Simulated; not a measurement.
# GeOs: convergence with ecutrho ratio

Crystal: GeOs.

```
Ge Os
1.0
     1.82595    1.05421    2.73415
    -1.82595    1.05421    2.73415
     0.00000   -2.10843    2.73415
Ge Os
1 1
Direct
  0.50000 0.50000 0.50000
  0.00000 0.00000 0.00000
```

The cell was built by a generator and needn't be a form met in nature.

```yaml
Program: an electronic-structure code
Task: convergence study
Functional: PBE
Potentials_or_basis: PseudoDojo standard (PBE files)
Cutoff: 1061 eV
Density_cutoff: 4245 eV
k_mesh: 8 × 8 × 8
Occupations: gaussian, width 0.05 eV
Spin: spin-orbit coupling, no magnetisation
Hubbard_terms: Os d U = 2 eV
```

These are the settings of the first run; the series varies ecutrho ratio, with any setting tied to it.

Hardware: 2 threads of Arm Neoverse V2, on a shared host.

| ecutrho ratio | energy less the tightest run, at zero smearing (meV/atom) | SCF cycles | CPU time (s) | peak memory (GiB) |
| --- | --- | --- | --- | --- |
| 4 | 0.00 | 9 | 52 | 1 |
| 5 | 0.00 | 9 | 52 | 1.1 |
| 6 | 0.00 | 9 | 53 | 1.1 |
| 8 | 0.00 | 9 | 53 | 1.2 |
| 10 | 0.00 | 9 | 53 | 1.2 |
| 12 | 0.00 | 9 | 54 | 1.3 |

Against the tightest run, the energy stays within 1 meV/atom from 4 on. The tightest run that finished is the yardstick and may itself not be fully converged.

Caveat, for the tightest run too: U without spin polarisation on a metal has little footing; the U is typed as a test and isn't derived for this compound.
